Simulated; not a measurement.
**WO3 (ReO3 type): a single-point run**

The task is a single-point run on WO3 (ReO3 type). The structure is shown as the input types it.

Program: an electronic-structure code. Level of theory: DFT PBE, scalar-relativistic, plane waves, PAW. These are calculated values, not measurements.

## (1) Starting point

The structure is cubic, space group Pm-3m (No. 221). The conventional cell has a = 3.826 Å, b = 3.826 Å, c = 3.826 Å, α = 90.00°, β = 90.00°, γ = 90.00°. Around W (site symmetry m-3m) lie 6 O at 1.91 Å. O (site symmetry 4/mmm) has 2 W at 1.91 Å in its first shell of neighbours.

Structure file:

```xyz
4
Lattice="3.8262 0.0000 0.0000 0.0000 3.8262 0.0000 0.0000 0.0000 3.8262" Properties=species:S:1:pos:R:3 pbc="T T T"
W     0.0000    0.0000    0.0000
O     1.9131    0.0000    0.0000
O     0.0000    0.0000    1.9131
O     0.0000    1.9131    0.0000
```

## (2) Input and run

Input file input.yaml:

```yaml
crystal:
  lattice:
    - [3.8261531403, 0.0, 0.0]
    - [0.0, 3.8261531403, 0.0]
    - [0.0, 0.0, 3.8261531403]
  atoms:
    - { symbol: W, position: [0.0, 0.0, 0.0] }
    - { symbol: O, position: [0.5, 0.0, 0.0] }
    - { symbol: O, position: [0.0, 0.0, 0.5] }
    - { symbol: O, position: [0.0, 0.5, 0.0] }
basis:
  ecutwfc: 420
  ecutrho_ratio: 4
kpoints:
  mp_grid: { grid: [8, 8, 8] }
hamiltonian:
  xc: pbe
scf:
  occupations: { method: fermi_dirac, width: 2.0 }
  max_iter: 60
output:
  forces: true
  stress: true
```

Launch:

```bash
$ dft run input.yaml --threads 2 --pin off --max-ram 2662MiB --backend cpu --events-out ev --progress --plain --runs-dir out
```

Q: Will this input give a usable result? If not, why, and what should change?

This run ends as converged. It gives a pressure of 33 GPa, which is large; a structure far from rest gives such values too, whatever the setting.

The suspect setting: scf.occupations.method is fermi_dirac; scf.occupations.width is 2.0. A smearing this wide moves electrons out of filled levels into empty ones. A Fermi-Dirac width of 2 eV is an electron temperature of 23200 K.

Run again and compare: set scf.occupations.method to gaussian and scf.occupations.width to 0.05.

Of two timed runs behind this (inputs of 4 atoms), the shorter needed 1.1 s of wall time and the longer 1.8 s, on 2 threads of Arm Neoverse V2. Among them: PBE single point, 1.1 s. The hosts were shared, and the program was a development build.
